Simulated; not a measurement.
Li3Zn:

```
Li Zn
1.0
     4.05496    0.00000    0.00000
     0.00000    4.05496    0.00000
     0.00000    0.00000    4.05496
Li Zn
3 1
Direct
  0.50000 0.00000 0.00000
  0.00000 0.50000 0.00000
  0.00000 0.00000 0.50000
  0.50000 0.50000 0.50000
```

The cell was built by a generator and needn't be a form met in nature.

| Quantity | Value |
| --- | --- |
| Program | unnamed code |
| Task | relaxation of cell and atoms |
| Functional | LDA |
| Potentials or basis | built-in PAW |
| Cutoff | 420 eV (not typed: the program's choice for these potentials) |
| k mesh | 5 × 5 × 5 |
| Occupations | fermi-dirac, width 0.05 eV |
| Spin | no spin polarisation |

At the start: volume 16.67 Å³/atom.

Q: Where does the relaxation end?

A: It ends after 4 steps and the volume is 15.12 Å³/atom (-9.3 %); space group Pm-3m (No. 221, to 0.05 Å).

The path:
```
step  energy change (eV)  largest force (eV/Å)  volume (Å³)
   1              0.0000                0.0000        66.67
   2             -0.0442                0.0000        61.23
   3             -0.0448                0.0000        60.48
   4             -0.0444                0.0000        60.48
```

Final structure:
```xyz
4
Lattice="3.9252 0.0000 0.0000 0.0000 3.9252 0.0000 0.0000 0.0000 3.9252" Properties=species:S:1:pos:R:3 pbc="T T T"
Li    1.9626    0.0000    0.0000
Li    0.0000    1.9626    0.0000
Li    0.0000    0.0000    1.9626
Zn    1.9626    1.9626    1.9626
```

Caveat: the plane-wave basis is chosen anew once the cell has moved, so the energies of steps on either side of that aren't comparable; the PAW data sets come from PBE, with cores solved anew for the run's functional, which leaves a small shift of forces and pressure.

The LDA cell relaxation behind this (4 atoms in its input) took 2.1 s on 2 threads of Arm Neoverse V1, with a peak memory of 0.3 GiB. Command: `dft run input.yaml --threads 2 --pin off --max-ram 5632MiB --backend cpu --events-out ev --progress --plain --runs-dir out`. The host was shared, and the program was a development build.
